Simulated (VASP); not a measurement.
**CdO in VASP: how settings move the LDA relaxation**

The LDA relaxation of zincblende CdO is repeated with altered inputs. Which of them can be trusted? This is a trial cell built on a prototype, not taken from a measured structure, and it needn't be the compound's ground state.

The runs shown are made with VASP 6.6.1. PAW datasets, plane waves. Computed, not measured; no magnetism was allowed, and the structure may never have been made.

## (1) The cell

The cell comes from an earlier relaxation with PBE in another program.

It is cubic, F-43m (No. 216); a = 5.134 Å in the conventional setting, 16.91 Å³ an atom. Near Cd stand 4 O at 2.22 Å; near O stand 4 Cd at 2.22 Å.

As a file:

```xyz
2
Lattice="0.0000 2.5669 2.5669 2.5669 0.0000 2.5669 2.5669 2.5669 0.0000" Properties=species:S:1:pos:R:3 pbc="T T T"
Cd    0.0000    0.0000    0.0000
O     1.2835    1.2835    1.2835
```

The LDA run on sound settings gave: energy (σ→0) -9.1662 eV, final volume 15.722 Å³/atom.

## (2) Altered input 1

Input file INCAR:

```
SIGMA = 0.020000
EDIFF = 1.00e-07
EDIFFG = -5.00e-03
GGA = CA
PREC = Accurate
IBRION = 2
ISIF = 3
ISMEAR = -1
NBANDS = 16
NELM = 120
NSW = 40
LASPH = .TRUE.
LCHARG = .FALSE.
LWAVE = .FALSE.
LREAL = .FALSE.
ENCUT = 600
```

Input file KPOINTS:

```
KPOINTS created by Atomic Simulation Environment
0
Gamma
8 8 8
0 0 0
```

Input file POSCAR:

```
Cd O
 1.0000000000000000
     0.0000000000000000    2.5669206897736205    2.5669206897736205
     2.5669206897736205    0.0000000000000000    2.5669206897736205
     2.5669206897736205    2.5669206897736205    0.0000000000000000
 Cd  O
   1   1
Cartesian
  0.0000000000000000  0.0000000000000000 -0.0000000000000000
  1.2834603448868100  1.2834603448868100  1.2834603448868100
```

The run uses the recommended LDA PAW datasets (18 valence electrons a neutral cell).

Started as:

```bash
$ mpirun -np 1 vasp_std
```

What does the calculation give? Wanted: for each run, changed; ending; energy change; volume; electronic steps; usable.

**Answer**, as computed:

| run | changed | ending | energy change (meV/atom) | volume (Å³/atom) | electronic steps | time | usable |
| --- | --- | --- | --- | --- | --- | --- | --- |
| ref. | – | converged | 0 | 15.722 | – | – | yes |
| 1 | ENCUT = 600 | converged | -2.2 | 15.722 | 32 | 44 s | yes |

The altered input gave usable results. «ENCUT = 600» moves the energy by -2.2 meV/atom.

Time and hardware: the VASP run behind this (2 atoms in its input) took 44 s of wall time on one MPI rank of Intel Xeon Platinum 8488C. The host was shared with other jobs, which can slow a run.
